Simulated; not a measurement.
# Relaxing LiAg in the L10 type

First guess:

```xyz
2
Lattice="2.8536 0.0000 0.0000 0.0000 2.8536 0.0000 0.0000 0.0000 3.8808" Properties=species:S:1:pos:R:3 pbc="T T T"
Ag    0.0000    0.0000    0.0000
Li    1.4268    1.4268    1.9404
```

Method: DFT, LDA, PAW with the program's default frozen-core files, scalar-relativistic.

Cell and atoms relax within the symmetry of the start on a 14×14×11 k mesh with 0.08 eV Fermi–Dirac smearing.

The start is built from a prototype, known or not as a phase of this compound; the cutoff is 420 eV.

(1) What is the pressure of the first guess?

(2) What does it relax to?

(3) How much energy does the relaxation release?

Answers

(1) -4.02 GPa.

(2) a = 2.878 Å, b = 2.878 Å, c = 3.459 Å, α = 90.00°, β = 90.00°, γ = 90.00° (conventional cell), 14.33 Å³ per atom:
Space group P4/mmm (No. 123). a = 2.878 Å, b = 2.878 Å, c = 3.459 Å, α = 90.00°, β = 90.00°, γ = 90.00°
```tsv
atom	site	symmetry	x	y	z
Ag	1a	4/mmm	0.0000	0.0000	0.0000
Li	1d	4/mmm	0.5000	0.5000	0.5000
```

(3) 23 meV/atom.

The run behind this (2 atoms in its input) took 78 s (wall time) on one thread of Intel Xeon at 2.5 GHz (Skylake/Cascade Lake), with a peak memory of 0.4 GiB. The host was shared, and the program was a development build.
